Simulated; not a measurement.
# YP: a single-point run

Wanted: a converged single-point run for YP, and a check of what comes out. The structure is shown as the input types it. The cell is built on a prototype (zincblende) and needn't be the phase found in nature.

Method: density functional or hybrid calculation with the settings of its input, plane waves (as first typed).

5 further runs of the same task are left out: 5 that didn't finish.

## (1) The structure to begin with

The structure is cubic, space group F-43m (No. 216). Conventional cell: a = 6.290 Å, b = 6.290 Å, c = 6.290 Å, α = 90.00°, β = 90.00°, γ = 90.00°. Y (site symmetry -43m) has 4 P at 2.72 Å as nearest neighbours. P (site symmetry -43m) has 4 Y at 2.72 Å as nearest neighbours.

Coordinates:

```
Y P
1.0
     0.00000    3.14490    3.14490
     3.14490    0.00000    3.14490
     3.14490    3.14490    0.00000
Y P
1 1
Cartesian
  0.0000 0.0000 0.0000
  1.5724 1.5724 1.5724
```

## (2) Running it

input.yaml reads:

```yaml
crystal:
  lattice:
    - [0.0, 3.1448955515, 3.1448955515]
    - [3.1448955515, 0.0, 3.1448955515]
    - [3.1448955515, 3.1448955515, 0.0]
  atoms:
    - { symbol: "Y", position: [0.0, 0.0, 0.0] }
    - { symbol: P, position: [0.25, 0.25, 0.25] }
kpoints:
  mp_grid: { grid: [2, 4, 6] }
hamiltonian:
  xc: pbe
scf:
  occupations: { method: fixed }
  n_extra_bands: 4
output:
  forces: true
  stress: true
  eigenvalues: true
```

Started as:

```bash
$ dft run input.yaml --threads 4 --pin off --max-ram 3686MiB --backend cpu --events-out ev --progress --plain --runs-dir out
```

**Question.** How will this run end, and is anything wrong with its input?

The program finished normally, with warnings (symmetry narrowed by mesh). Its log warns: «crystal.symmetry: narrowed to the stabiliser of the k-point mesh — unitary ops 24 → 2; excluded 22 operations that carry a point of the 2×4×6 mesh (shift [0, 0 ...»

Look at the input: kpoints.mp_grid.grid is [2, 4, 6]. The mesh doesn't respect the lattice's symmetry: fewer operations survive, and spurious anisotropy appears.

Run again and compare: set kpoints.mp_grid.grid to [6, 6, 6].

Of two timed runs behind this (inputs of 2 atoms), the shorter took 0.55 s of wall time and the longer 0.64 s, on 4 threads of Arm Neoverse V1. Among them: PBE single point, 0.55 s. The hosts were shared with other jobs. The program was a development build.
